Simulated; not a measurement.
Free-standing sheet of SnSO (a trial structure of the 1T type), relaxed with PBE+D3(BJ):

```
CELL_PARAMETERS angstrom
3.44003 0.00000 0.00000
-1.72001 2.97915 0.00000
0.00000 0.00000 32.00000
ATOMIC_POSITIONS crystal
Sn 0.00000 0.00000 0.50615
O 0.33333 0.66667 0.53586
S 0.66667 0.33333 0.45799
```

Theory: DFT PBE+D3(BJ), scalar-relativistic, plane waves, PAW. Cutoff 420 eV; k points 9×9×1 on the computed 3-atom cell (Γ-centred); Gaussian smearing, width 0.02 eV; no spin polarisation. No periodic images along c.

For this level, the band gap on the sampled k points is 0.83 eV, the least direct gap is 0.83 eV (the gap is direct) and the ionisation potential from the Kohn-Sham band edge is 6.38 eV (top face), 6.26 eV (bottom face). The electron affinity from the Kohn-Sham band edge is 5.55 eV (top face), 5.42 eV (bottom face).

Task: What does r2SCAN give at the same atoms (9×9×1 mesh, 500 eV)?

Result: Band gap on the sampled k points 1.19 eV; least direct gap 1.19 eV (the gap is direct); ionisation potential from the Kohn-Sham band edge 6.62 eV (top face), 6.57 eV (bottom face); electron affinity from the Kohn-Sham band edge 5.43 eV (top face), 5.38 eV (bottom face).

Wall-clock times with 3 atoms in the input: r2SCAN single point, 18 s; PBE+D3(BJ) single point, 35 s. They ran on one thread (processor not recorded). Launch command: `dft run input.yaml --threads 1 --pin off --max-ram 3072MiB --backend cpu --events-out ev --progress --plain --runs-dir out`. Each time covers all that its run computed. The program was a development build.
